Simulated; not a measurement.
**Structure search for Sn5GeO6**

Level of theory: DFT PBE, scalar-relativistic, plane waves, PAW. Settings: cutoff 420 eV, Γ-centred meshes spaced at most about 0.3 Å⁻¹ (2π included), Gaussian smearing. No spin polarisation.

Energies over the elements count from the elements' standard structures at the same level (O₂ as a molecule), with no fitted energy shifts. The references include grey tin.

Temperature and zero-point effects are left out. Larger cells and other orderings weren't all tried, so the list isn't exhaustive. No dispersion correction is applied, so the spacing and binding between layers, chains or molecules are poorly described (P1, Cmm2, P4mm), and this can change margins and order among such cells. Kohn–Sham gaps at this level usually fall short of measured ones.

Invented guesses were relaxed alike, and ends that match in structure were merged. ΔE counts from the first row. Coordination counts O atoms around Ge and Sn (those within 1.25 times the shortest such distance or 1.15 times the sum of covalent radii, 1.27 where that leaves under three; a plus sign parts nearer from farther groups; a slash parts the counts of unlike sites). The ends were matched against large subsets of the Crystallography Open Database and the Materials Project, so a missing match doesn't prove that a structure is unreported.

| # | reached from | type and space group | atoms | Å³/atom | coordination | ΔE (meV/atom) | gap on mesh (eV) | in databases | checks |
| --- | --- | --- | --- | --- | --- | --- | --- | --- | --- |
| 1 | a relaxed cell, shaken at random and relaxed again | P1 (No. 1) | 12 | 18.8 | Sn 3+1/4, Ge 3 | 0 | 0.74 | no match | - |
| 2 | Ge/Sn ordered on a cell of SnO | Cmm2 (No. 35) | 12 | 18.3 | Sn 4, Ge 4 | 5 | 0.62 | no match | - |
| 3 | Ge/Sn ordered on a cell of SnO | P4mm (No. 99) | 12 | 18.3 | Sn 4, Ge 4 | 10 | 0.70 | no match | imaginary modes on a 2×2×1 q mesh (to 145i cm⁻¹) |

The lowest: Space group P1 (No. 1), triclinic, a = 5.095 Å, b = 5.454 Å, c = 8.438 Å, α = 73.8°, β = 89.8°, γ = 90.0°. Sn on its first site is surrounded by 4 O at 2.20–2.38 Å; Sn on its second site is surrounded by 3 O at 2.11–2.27 Å and 1 O at 2.49 Å; Sn on its third site has 4 O at 2.19–2.29 Å; Ge is surrounded by 3 O at 1.95–2.01 Å; O on its first site has 4 Sn at 2.21–2.31 Å and 4 O at 2.73–2.83 Å; 7 more sites not described. Its energy over the elements is −1.227 eV/atom. A negative formation energy is needed for stability but isn't enough: competing phases decide. An observed structure of this formula, if there is one, may be missing.

```xyz
12
Lattice="5.0953 0.0000 0.0000 0.0024 5.4536 0.0000 0.0305 2.3599 8.1013" Properties=species:S:1:pos:R:3 pbc="T T T"
Sn    1.2564    5.3703    5.4191
Sn    1.1979    2.4947    2.6934
Sn    3.9617    5.1716    2.6940
Sn    3.9818    2.6197    5.3742
Sn    3.8998    2.6992    0.0170
Ge    1.0312    2.5113    7.9539
O     5.0446    1.2253    4.0345
O     0.2306    3.9558    6.7999
O     5.0639    3.6987    1.4641
O     0.2021    3.9575    4.1087
O     5.0131    6.7504    6.8300
O     4.9793    0.9725    1.2186
```

The second: Space group Cmm2 (No. 35), orthorhombic, a = 5.411 Å, b = 16.235 Å, c = 5.010 Å. Around Sn on a site of symmetry m lie 4 O at 2.26–2.27 Å; around Sn on a second site of symmetry m lie 4 O at 2.24–2.25 Å; around Ge lie 4 O at 2.11 Å; O on a site of symmetry 2 is surrounded by 4 Sn at 2.24–2.26 Å and 4 O at 2.71–2.74 Å; 2 more sites not described. Counting O atoms around Ge and Sn, the first has Sn 3+1/4, Ge 3 and the second has Sn 4, Ge 4. Cells relaxed within their symmetry can be saddle points. Some structure types and database cells were kept out of the candidates from the start, so a known form may be missing.
